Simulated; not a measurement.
A 5-atom cell of In2Te3 built on the tetradymite structure (relaxed group R-3m) was put through the program (plane waves). The cell was relaxed beforehand with r2SCAN+rVV10.

The cell given to it:
```
CELL_PARAMETERS angstrom
2.13701 1.23380 9.75155
-2.13701 1.23380 9.75155
0.00000 -2.46761 9.75155
ATOMIC_POSITIONS crystal
In 0.59999 0.59999 0.59999
In 0.40001 0.40001 0.40001
Te 0.78414 0.78414 0.78414
Te 0.21586 0.21586 0.21586
Te 0.00000 0.00000 0.00000
```

What the program printed (shortened):
```
scf.n_extra_bands = 5 over 37 filled bands (N_el = 74.0): the run solves 42 bands
Pseudopotential: In, paw, valence charge 13, recommended cutoff 420 eV (normal)
Pseudopotential: Te, paw, valence charge 16, recommended cutoff 420 eV (normal)
Functional definition: PBE
Crystal: 5 atoms, lattice volume = 154.268 Å³
Basis set: ecut = 420 eV, 2985 PW (Γ), FFT grids on a1−a3, a2−a3, a3
Symmetry: 12 space group operations
Space group: R-3m (ITA 166)
k-points: 65 of 512
preconditioner: auto → LDOS  [metal: Δε(μ)=0.006 eV  σ=0.020 eV  ℏωp=19.8 eV  β→1.0]
Free energy (F): -32136.754828 eV
Internal energy: -32136.753003 eV  (E = F + TS)
E sigma→0 (E₀):  -32136.753916 eV
Entropy (-TS):   -0.001825 eV (-0.365 meV/atom)
Fermi energy:    8.725445 eV
--- Per-component energies (eV) ---
  E_band       = -846.060603
  E_kinetic    = 1027.310536
  E_local      = -6186.005098
  E_nonlocal   = -195.224659
  E_hartree    = 3383.616231
  E_xc         = -802.763773
  E_vxc        = -510.196987
  E_paw        = -22298.518652
  E_vpaw       = -1749.181243
  E_ewald      = -7065.167095
  E_smearing   = -0.001825
--- Forces (eV/Å), atoms counted from 1 ---
  atom   1  In      0.00000      0.00000      0.11606
  atom   2  In      0.00000      0.00000    -0.11606
  atom   3  Te      0.00000      0.00000      0.25784
  atom   4  Te      0.00000      0.00000    -0.25784
  atom   5  Te      0.00000      0.00000      0.00000
--- Stress (GPa, compression-positive) ---
        2.086463       0.000000       0.000000
        0.000000       2.086463       0.000000
        0.000000       0.000000       1.692168
  P = ⅓ Tr σ = 1.9550 GPa (19.550 kbar)
--- Band table (eV; the first three rows and the last of 65) ---
  k-point 0: bands = […, 7.9790, 7.9915, 7.9915, 8.4151, 8.4151, 8.7338, 9.1817, 11.1042, 11.1894, 12.0342, …]
  k-point 1: bands = […, 7.1980, 7.4508, 7.5589, 8.0649, 8.3441, 8.9162, 10.2150, 10.4292, 11.9224, 12.4747, …]
  k-point 2: bands = […, 6.0822, 6.6895, 6.9334, 7.4409, 8.4507, 8.7170, 9.2847, 10.8977, 11.9750, 12.9737, …]
  k-point 64: bands = […, 7.9095, 7.9095, 8.1520, 8.1520, 8.3049, 8.3049, 10.4551, 10.6374, 11.2284, 12.3163, …]
```

Question: What input produced it? Give the YAML, leaving the band path aside.

Answer:
```yaml
crystal:
  # lattice and atoms as above
kpoints:
  mp_grid: { grid: [8, 8, 8] }
hamiltonian:
  xc: pbe
scf:
  occupations: { method: fermi_dirac, width: 0.02 }
  n_extra_bands: 5
output:
  forces: true
  stress: true
  eigenvalues: true
```
A single point prints forces and stress when the output block asks for them. Not every key shows in the log; this is the file that was used.

With PBE the bands overlap by 0.73 eV (counted from 1, band 37 peaks at Γ–S₀ (0.30 of the way from Γ) and band 38 bottoms out at H₀–L (0.80 of the way from H₀)): no gap.

Run as `dft run input.yaml --threads 2 --pin off --max-ram 29491MiB --backend cpu --events-out ev --progress --plain --runs-dir out`. Wall time 16 s on 2 threads of AMD EPYC 7R13 Processor (Zen 3), with other jobs on the host, load about 1.0 per core; peak host memory 0.74 GiB.

Spin-unpolarised throughout. Whether this structure exists isn't addressed.

No spin-orbit coupling is included; it can move band edges with weight on the heavy atoms by tenths of an eV.
